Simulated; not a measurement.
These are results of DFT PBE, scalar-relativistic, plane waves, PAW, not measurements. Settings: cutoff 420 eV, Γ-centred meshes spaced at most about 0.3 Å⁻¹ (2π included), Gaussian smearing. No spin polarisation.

All energies are static (0 K, no zero-point motion).

Compare these two cells of Be₂CdO₃, each relaxed at this level.

A.

```xyz
6
Lattice="2.9393 0.0000 0.0000 -1.4697 2.5455 0.0000 0.0000 0.0000 7.7672" Properties=species:S:1:pos:R:3 pbc="T T T"
Be    1.4697    0.8485    4.9237
Be    0.0000    1.6970    2.7549
Cd    0.0000    0.0000    0.0357
O     1.4697    0.8485    6.4977
O     0.0000    1.6970    4.3514
O     0.0000    0.0000    2.2139
```

B.

```xyz
12
Lattice="4.5469 -2.5949 0.0000 4.5469 2.5949 0.0000 0.0000 0.0000 4.7272" Properties=species:S:1:pos:R:3 pbc="T T T"
Be    2.9115   -0.8023    4.7103
Be    2.9115    0.8023    2.3467
Be    6.1823    0.8023    2.3467
Be    6.1823   -0.8023    4.7103
Cd    4.5469    1.6151    0.0612
Cd    4.5469   -1.6151    2.4248
O     2.6296    0.6745    0.6969
O     6.4642    0.6745    0.6969
O     4.5469   -1.2814    0.1875
O     2.6296   -0.6745    3.0604
O     6.4642   -0.6745    3.0604
O     4.5469    1.2814    2.5511
```

Question: Which would you expect to be lower, and how large is the difference?

Answer: B is lower, by 251 meV/atom. A has Be and Cd ordered on zinc blende sites, space group P3m1 (No. 156), 9.7 Å³/atom and a gap of 0.77 eV on its mesh; B has Be and Cd ordered on wurtzite sites, space group Cmc2_1 (No. 36), 9.3 Å³/atom and a gap of 2.00 eV. Counting O atoms around Be and Cd (those within 1.25 times the shortest such distance or 1.15 times the sum of covalent radii, 1.27 where that leaves under three; a plus sign parts nearer from farther groups), A has Be 1+3, Cd 4 and B has Be 4, Cd 4+1. The denser one is the lower, and pressure would at first widen the difference. In A, Be on its first site has 1 O at 1.57 Å and 3 O at 1.79 Å; around Cd lie 4 O at 2.14–2.18 Å; O on its first site is surrounded by 1 Be at 1.57 Å and 3 Cd at 2.14 Å; 3 more sites not described. In B, Be has 4 O at 1.66–1.72 Å; around Cd lie 4 O at 2.23–2.30 Å and 1 O at 2.51 Å; O on a site of symmetry 1 is surrounded by 3 Be at 1.66–1.68 Å and 1 Cd at 2.23 Å; 1 more site not described. Both come from invented guesses.

Kohn–Sham gaps at this level usually fall short of measured ones. Cells relaxed within their symmetry can be saddle points.
